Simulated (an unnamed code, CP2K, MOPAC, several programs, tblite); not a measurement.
Energy against volume for Li2Se (antifluorite), at fixed shape and fractional coordinates, computed by several methods (PBE and r2SCAN, where shown, with plane waves in the unnamed code); the cell shown is that of r2SCAN. Space group Fm-3m (No. 225), cubic; conventional cell a = 5.987 Å, 17.88 Å³ an atom. Se is surrounded by 8 Li at 2.59 Å; Li is surrounded by 4 Se at 2.59 Å. The values are computed, spin-unpolarised, and not measurements. Energies count from each curve's lowest point; fits are third-order Birch-Murnaghan.

```cif
data_structure
_symmetry_space_group_name_H-M 'Fm-3m'
_symmetry_Int_Tables_number 225
_cell_length_a 5.9870
_cell_length_b 5.9870
_cell_length_c 5.9870
_cell_angle_alpha 90.000
_cell_angle_beta 90.000
_cell_angle_gamma 90.000
_cell_volume 214.60
loop_
_atom_site_label
_atom_site_type_symbol
_atom_site_symmetry_multiplicity
_atom_site_Wyckoff_symbol
_atom_site_fract_x
_atom_site_fract_y
_atom_site_fract_z
_atom_site_occupancy
Se1 Se 4 a 0.00000 0.00000 0.00000 1
Li1 Li 8 c 0.25000 0.75000 0.75000 1
```

GFN1-xTB (tblite), on the shape of the cell shown, as a cluster of 96 atoms at the zone centre:
```csv
V (Å³/atom),E (meV/atom)
15.738,48.79
16.811,13.66
17.884,0.00
18.957,2.11
20.030,16.14
```
This method gives a far smaller gap than DFT in a full basis, or none.
V₀ = 18.24 Å³ an atom and B₀ = 36 GPa.

PBE/DZVP (CP2K), on the shape of the cell shown:

| V (Å³/atom) | E (meV/atom) |
| --- | --- |
| 15.738 | 46.15 |
| 16.811 | 13.25 |
| 17.884 | 0.00 |
| 18.957 | 1.57 |
| 20.030 | 14.34 |

V₀ = 18.28 Å³ an atom and B₀ = 34 GPa.

PM7 (MOPAC), on the shape of the cell shown, as a cluster of 96 atoms at the zone centre:
```
V (Å³/atom)  E (meV/atom)
     15.738        985.96
     16.811        638.40
     17.884        371.50
     18.957        164.17
     20.030          0.00
```
The lowest point is an end point, so the minimum isn't bracketed.

PBE/SZV (CP2K), on the shape of the cell shown:
```
V (Å³/atom)  E (meV/atom)
     15.738        120.65
     16.811         59.44
     17.884         22.63
     18.957          4.28
     20.030          0.00
```
The lowest point is an end point, so the minimum isn't bracketed.

r2SCAN, on the shape of its own relaxed cell:
```
V (Å³/atom)  E (meV/atom)
     16.811          7.61
     17.347          1.75
     17.884          0.00
     18.420          1.78
     18.957          6.62
```
V₀ = 17.87 Å³ an atom and B₀ = 35 GPa.

The runs are scalar-relativistic, without spin-orbit coupling.

Wall-clock times: r2SCAN single point in the unnamed code (5 runs, 3 atoms), 1.2 to 1.3 s each on 2 threads. They ran on Arm Neoverse V2. Each time covers all that its run computed. The hosts were shared, so the times are rough. The unnamed code was a development build.
